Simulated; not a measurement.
Level of theory: DFT PBE, scalar-relativistic, plane waves, PAW. Settings: cutoff 420 eV, Γ-centred meshes spaced at most about 0.3 Å⁻¹, and about 0.25 Å⁻¹ or finer for metals (2π included), Gaussian smearing. No spin polarisation.

All energies are static (0 K, no zero-point motion).

**Question.** Order these relaxed structures of La4Hf2O by energy, lowest first, with the energy over the lowest of them.
A.

```cif
data_structure
_symmetry_space_group_name_H-M 'P-3m1'
_symmetry_Int_Tables_number 164
_cell_length_a 3.5160
_cell_length_b 3.5160
_cell_length_c 17.7402
_cell_angle_alpha 90.000
_cell_angle_beta 90.000
_cell_angle_gamma 120.000
_cell_volume 189.93
loop_
_atom_site_label
_atom_site_type_symbol
_atom_site_symmetry_multiplicity
_atom_site_Wyckoff_symbol
_atom_site_fract_x
_atom_site_fract_y
_atom_site_fract_z
_atom_site_occupancy
La1 La 2 d 0.66667 0.33333 0.91468 1
La2 La 2 c 0.00000 0.00000 0.72190 1
Hf1 Hf 2 d 0.66667 0.33333 0.56592 1
O1 O 1 a 0.00000 0.00000 0.00000 1
```

B.

```cif
data_structure
_symmetry_space_group_name_H-M 'P4/mmm'
_symmetry_Int_Tables_number 123
_cell_length_a 3.4999
_cell_length_b 3.4999
_cell_length_c 15.3131
_cell_angle_alpha 90.000
_cell_angle_beta 90.000
_cell_angle_gamma 90.000
_cell_volume 187.57
loop_
_atom_site_label
_atom_site_type_symbol
_atom_site_symmetry_multiplicity
_atom_site_Wyckoff_symbol
_atom_site_fract_x
_atom_site_fract_y
_atom_site_fract_z
_atom_site_occupancy
La1 La 2 h 0.50000 0.50000 0.19085 1
La2 La 1 a 0.00000 0.00000 0.00000 1
La3 La 1 d 0.50000 0.50000 0.50000 1
Hf1 Hf 2 g 0.00000 0.00000 0.65403 1
O1 O 1 c 0.50000 0.50000 0.00000 1
```

C.

```cif
data_structure
_symmetry_space_group_name_H-M 'I-42m'
_symmetry_Int_Tables_number 121
_cell_length_a 8.7620
_cell_length_b 8.7620
_cell_length_c 5.6336
_cell_angle_alpha 90.000
_cell_angle_beta 90.000
_cell_angle_gamma 90.000
_cell_volume 432.51
loop_
_atom_site_label
_atom_site_type_symbol
_atom_site_symmetry_multiplicity
_atom_site_Wyckoff_symbol
_atom_site_fract_x
_atom_site_fract_y
_atom_site_fract_z
_atom_site_occupancy
La1 La 8 i 0.65294 0.65294 0.74662 1
Hf1 Hf 4 c 0.00000 0.50000 0.50000 1
O1 O 2 a 0.00000 0.00000 0.00000 1
```

D.

```cif
data_structure
_symmetry_space_group_name_H-M 'R-3m:H'
_symmetry_Int_Tables_number 166
_cell_length_a 3.5251
_cell_length_b 3.5251
_cell_length_c 53.3269
_cell_angle_alpha 90.000
_cell_angle_beta 90.000
_cell_angle_gamma 120.000
_cell_volume 573.87
loop_
_atom_site_label
_atom_site_type_symbol
_atom_site_symmetry_multiplicity
_atom_site_Wyckoff_symbol
_atom_site_fract_x
_atom_site_fract_y
_atom_site_fract_z
_atom_site_occupancy
La1 La 6 c 0.33333 0.66667 0.30496 1
La2 La 6 c 0.66667 0.33333 0.23977 1
Hf1 Hf 6 c 0.00000 0.00000 0.18861 1
O1 O 3 a 0.00000 0.00000 0.00000 1
```

**Answer.** B (0 meV/atom), D (16 meV/atom), A (38 meV/atom), C (69 meV/atom). Forms: B P4/mmm; D R-3m; A P-3m1; C I-42m. Counting Hf or La atoms around O (for each partner element, those within 1.25 times its shortest distance or 1.15 times the sum of covalent radii, where it is the nearest in units of that sum or under 1.3; a plus sign parts groups by distance over the sum of covalent radii): B has O 4+2; D has O 6; A has O 6; C has O 4. All come from invented guesses.

The k mesh leaves some 4 meV/atom of noise in the energy of each metallic cell. Spin–orbit coupling, which can matter for Hf, is left out. Cells relaxed within their symmetry can be saddle points. Some structure types and database cells were kept out of the candidates from the start, so a known form may be missing.
